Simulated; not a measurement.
## Structure search for HfVSe4

These are results of an electronic-structure code, DFT PBE, scalar-relativistic, plane waves, PAW, not measurements. All cells share a 420 eV cutoff and Γ-centred k meshes spaced at most about 0.3 Å⁻¹ (about 0.25 or finer for metals, 2π included). Spin is collinear in cells that carry moments; the others ran without spin or lost their moments.

The zero of energy is the elements' standard structures at the same level; no fitted shifts are applied.

Temperature and zero-point effects are left out. Only the structures computed here compete, so a lower one can exist. For metals, differences of a few meV/atom aren't resolved. No dispersion correction is applied, so the spacing and binding between layers, chains or molecules are poorly described (P-3m1 at 25.4 Å³/atom, P2/m, P3m1, P-3m1 at 25.1 Å³/atom, P-6m2 at 25.4 Å³/atom and others), and this can change margins and order among such cells. Spin–orbit coupling, which can matter for Hf, is left out. Kohn–Sham gaps at this level usually fall short of measured ones. In P-3m1 at 25.1 Å³/atom, P-6m2 at 24.6 Å³/atom an odd number of electrons in the primitive cell allows no gap without spin; a larger cell or a magnetic state could open one. No Hubbard U is applied to the 3d shell of V. The reference form of Se is held partly by dispersion forces, which this level lacks. The magnetic state reached may not be the lowest.

Invented guesses were relaxed alike, and ends that match in structure, energy and magnetic state were merged. ΔE counts from the first row. Coordination counts Se atoms around Hf and V (those within 1.25 times the shortest such distance or 1.15 times the sum of covalent radii, 1.27 where that leaves under three). The ends were matched against large subsets of the Crystallography Open Database and the Materials Project, so a missing match doesn't prove that a structure is unreported.

| # | reached from | type and space group | atoms | Å³/atom | coordination | ΔE (meV/atom) | gap on mesh (eV) | moments | in databases |
| --- | --- | --- | --- | --- | --- | --- | --- | --- | --- |
| 1 | a cell proposed by chemical analogy | P-3m1 (No. 164) | 12 | 25.4 | Hf 6, V 6 | 0 | 0.00 | opposed, 1.2 μB | no match |
| 2 | a cell proposed by chemical analogy | P2/m (No. 10) | 6 | 25.3 | Hf 6, V 6 | 1 | 0.00 | parallel, 1.2 μB | no match |
| 3 | a cell proposed by chemical analogy | P3m1 (No. 156) | 6 | 26.1 | Hf 6, V 6 | 16 | 0.00 | parallel, 1.1 μB | no match |
| 4 | a cell proposed by chemical analogy | P-3m1 (No. 164) | 6 | 25.1 | Hf 6, V 6 | 23 | 0.00 | none | no match |
| 5 | NbMoSe4 type (P-6m2) | P-6m2 (No. 187) | 12 | 25.4 | Hf 6, V 6 | 78 | 0.12 | opposed, 1.0 μB | no match |
| 6 | NbMoSe4 type (P-6m2) | P-6m2 (No. 187) | 6 | 24.6 | Hf 6, V 6 | 99 | 0.00 | none | no match |
| 7 | BaSrI4 type (P4/mmm) | P4/mmm (No. 123) | 6 | 21.9 | Hf 8, V 8 | 319 | 0.00 | parallel, 1.9 μB | no match |

The first two are tied within the noise. The first: Space group P-3m1 (No. 164), trigonal, a = 3.614 Å, c = 13.482 Å. Around Hf lie 6 Se at 2.66 Å; V has 6 Se at 2.55 Å; around Se on its first site lie 3 V at 2.55 Å; Se on its second site is surrounded by 3 Hf at 2.66 Å. The opposed moments need a cell of 12 atoms. Its energy over the elements is −0.97 eV/atom. A negative formation energy is needed for stability but isn't enough: competing phases decide. An observed structure of this formula, if there is one, may be missing.

```cif
data_structure
_symmetry_space_group_name_H-M 'P-3m1'
_symmetry_Int_Tables_number 164
_cell_length_a 3.6142
_cell_length_b 3.6142
_cell_length_c 13.4823
_cell_angle_alpha 90.000
_cell_angle_beta 90.000
_cell_angle_gamma 120.000
_cell_volume 152.51
loop_
_atom_site_label
_atom_site_type_symbol
_atom_site_symmetry_multiplicity
_atom_site_Wyckoff_symbol
_atom_site_fract_x
_atom_site_fract_y
_atom_site_fract_z
_atom_site_occupancy
Hf1 Hf 1 b 0.00000 0.00000 0.50000 1
V1 V 1 a 0.00000 0.00000 0.00000 1
Se1 Se 2 d 0.66667 0.33333 0.89136 1
Se2 Se 2 d 0.66667 0.33333 0.37802 1
```

The second: Space group P2/m (No. 10), monoclinic, a = 6.238 Å, b = 3.582 Å, c = 6.784 Å, β = 90.2°. Hf is surrounded by 6 Se at 2.65–2.66 Å, 2 Hf at 3.58 Å and 4 V at 3.60 Å; V is surrounded by 6 Se at 2.54–2.57 Å, 2 V at 3.58 Å and 4 Hf at 3.60 Å; Se on its first site has 2 V at 2.54 Å and 1 Hf at 2.66 Å; around Se on its second site lie 1 V at 2.57 Å and 2 Hf at 2.65 Å. Counting Se atoms around Hf and V, the first and the second both have Hf 6, V 6. Cells relaxed within their symmetry can be saddle points. Some candidate types were left out of the draw beforehand, so a known form may be missing.
